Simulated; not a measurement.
Phonon dispersion of Si$_{3}$Ge

Method: DFT PBE, scalar-relativistic, plane waves, PAW. Plane waves to 420 eV; Γ-centred k mesh 10×10×6; fixed occupations. No spin polarisation. Phonons by linear response, acoustic sum rule imposed.

Relaxed structure:
```xyz
4
Lattice="3.9124 0.0000 0.0000 0.0000 3.9124 0.0000 0.0000 0.0000 5.5321" Properties=species:S:1:pos:R:3 pbc="T T T"
Si    1.9562    1.9562    0.0000
Si    0.0000    1.9562    4.1815
Si    1.9562    0.0000    1.3505
Ge    0.0000    0.0000    2.7660
```

It was reached by relaxing an invented guess, and it needn't be the stable form of this composition. The q mesh is coarse, so values between its points are rough.

Force constants from linear response on a 2×2×1 q mesh.

(1) Is the structure dynamically stable on this mesh?

(2) Give the frequencies (cm⁻¹; i marks imaginary ones) at the irreducible q points, in fractions of the reciprocal vectors, the Γ row without the LO field.

## Answers

(1) Yes, on this mesh: no mode is imaginary.

(2)
```csv
q,star,frequencies
0.000 0.000 0.000,1,0 0 0 124 124 298 376 376 392 470 477 477
0.000 -0.500 0.000,2,97 134 140 160 223 258 357 372 374 426 457 458
-0.500 -0.500 0.000,1,100 117 117 150 300 300 368 391 396 426 426 435
```

The PBE phonon run behind this took 13 min of wall time on one thread of Intel Xeon Platinum 8259CL (Skylake/Cascade Lake), with a peak memory of 2.1 GiB. Launch command: `dft run input.yaml --threads 1 --pin off --max-ram 2560MiB --backend cpu --events-out ev --progress --plain --runs-dir out`. The host was shared with other jobs. The program was a development build.
